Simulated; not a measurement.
Formation energy of YN, relaxed from a wurtzite start to space group P6_3/mmc (read at 0.02 Å)

Method: PBEsol, scalar-relativistic; no spin polarisation; PAW, 420 eV, Γ-centred 10×10×6 mesh, 0.05 eV Gaussian smearing; PAW files: the program's generated set soft_2.

This is a trial structure; measured cells of the compound in the Crystallography Open Database are in space group Fm-3m (rock salt).

It takes space group P6_3/mmc (No. 194, hexagonal). The conventional cell has a = 3.989 Å, b = 3.989 Å, c = 4.866 Å, α = 90.00°, β = 90.00°, γ = 120.00°. Around Y (site symmetry -6m2) lie 5 N at 2.30 to 2.43 Å. N (site symmetry -6m2) is surrounded by 5 Y at 2.30 to 2.43 Å. (Neighbours are counted to 15 % beyond the shortest distance.)

The elements were computed in their standard states (gases as isolated molecules) with the same datasets, cutoff and functional. Total energies depend on the potentials used, so only differences within one code and one set of settings carry meaning.

Energy of the relaxed cell (4 atoms, smearing extrapolated to zero): -8353.986 eV. Elements, in eV/atom: Y -3795.074, N -378.472.

**Question.** What is the formation energy?

**Answer.** [-8353.986 − (2 × -3795.074 + 2 × -378.472)] / 4 = -1.72 eV/atom, or -166 kJ per mole of atoms.

The value is for 0 K, without zero-point energy and without any correction for the binding of gas molecules. The functional's error in the binding of N₂ enters directly. A negative value shows stability against the elements alone, not against other compounds or structures.

Formal charges Y³⁺, N³⁻ balance and leave closed shells on every ion, so a band insulator is expected, and the gap is 0.61 eV.

Kohn–Sham gaps of semilocal functionals lie under measured ones, often by a third or more.

Cost: the PBEsol single point behind this (4 atoms in its input) took 19 s (wall time) on 4 threads (processor not recorded). The program was a development build.
